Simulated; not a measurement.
# K3VS4: 33S nuclear quadrupole resonance

Cell: a computed structure from the Materials Project (it need not be an observed phase), its atoms then relaxed with PBE in this cell.

Space group Pnma (No. 62); a = 9.1511, b = 10.5830, c = 9.2085 Å.

| site | Wyckoff | site symmetry | x | y | z |
| --- | --- | --- | --- | --- | --- |
| K1 | 8d | 1 | 0.0531 | 0.9550 | 0.2077 |
| K2 | 4c | .m. | 0.1381 | 0.2500 | 0.4167 |
| V | 4c | .m. | 0.7833 | 0.7500 | 0.0144 |
| S17 | 8d | 1 | 0.3317 | 0.0819 | 0.0510 |
| S18 | 4c | .m. | 0.1975 | 0.2500 | 0.7520 |
| S22 | 4c | .m. | 0.9997 | 0.2500 | 0.0798 |

One atom of each set is listed.

Computed with an electronic-structure code: DFT, r2SCAN, plane waves and PAW, scalar-relativistic, 500 eV cutoff, Γ-centred 3×3×3 k-points, Fermi–Dirac smearing 0.02 eV.

33S: I = 3/2, Q = -69.40 mb (year-2017 value). Static lattice, zero field.

Question: Predict the zero-field 33S lines of each site.

Answer: For I = 3/2 there is one line, ν = (|C_Q|/2)(1 + η²/3)^½.

| site | atoms | V_zz (10²¹ V/m²) | C_Q (MHz) | η | line frequencies (MHz) |
| --- | --- | --- | --- | --- | --- |
| S17 | 8 | 1.37 | -2.30 | 0.13 | 1.15 |
| S18 | 4 | 2.27 | -3.80 | 0.34 | 1.94 |
| S22 | 4 | 1.41 | -2.37 | 0.28 | 1.20 |

At S17, S18 and S22 V_zz points along its bond to V (within 9°) in each case.

The run took 77 s of wall time (5.1 min of CPU time) and 5.5 GiB at its peak, on 4 threads of Arm Neoverse V2 (aarch64; 32 cores open to the job, memory cap 10.0 GiB, no GPU), a shared host with a load of 0.5 a core.
